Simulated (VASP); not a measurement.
TlB under changes of volume

One of the cells (25.194 Å³/atom); the others are scaled copies at fixed shape and fractional positions:

```xyz
2
Lattice="0.0000 2.9316 2.9316 2.9316 0.0000 2.9316 2.9316 2.9316 0.0000" Properties=species:S:1:pos:R:3 pbc="T T T"
Tl    4.3974    4.3974    4.3974
B     0.0000    0.0000    0.0000
```

The cell was built by a generator and needn't be a form met in nature.

| Property | Result |
| --- | --- |
| Program | VASP 6.6.1 |
| Functional | r2SCAN |
| Potentials or basis | VASP PAW PBE potentials, release 64 (Tl_d, B) |
| Cutoff | 520 eV |
| k mesh | 8 × 8 × 8 |
| Occupations | fermi-dirac, width 0.05 eV |
| Spin | no spin polarisation |

```csv
volume (Å³/atom),energy over the lowest point (meV/atom),pressure (GPa)
23.218,0.00,-6.3
23.712,20.27,-6.9
24.206,42.17,-7.4
25.194,89.81,-8.1
25.688,?,?
26.182,141.24,-8.6
```

Question: What does the run at 25.688 Å³/atom give?

Answer: Energy over the lowest point 115.14 meV/atom; pressure -8.4 GPa.

Worked out: A Birch-Murnaghan fit of order 3 (a polynomial in V^(-2/3)) to the other rows has no minimum within the range. It gives 115.14 meV/atom at 25.688 Å³/atom, against the run's 115.14, and -dE/dV = -8.3 GPa, against -8.4.

Energies are extrapolated to zero smearing.

Caveats: the PAW data sets were made with another functional, which shifts forces and pressure a little.

Cost: 6 timed runs behind this (r2SCAN equation of state; inputs of 2 atoms) took 44 to 70 s of wall time each (median 55 s), on one MPI rank of Intel Xeon Platinum 8375C (Ice Lake). Launch command: `mpirun -np 1 vasp_std > vasp.out`. The hosts were shared with other jobs, which can slow a run.
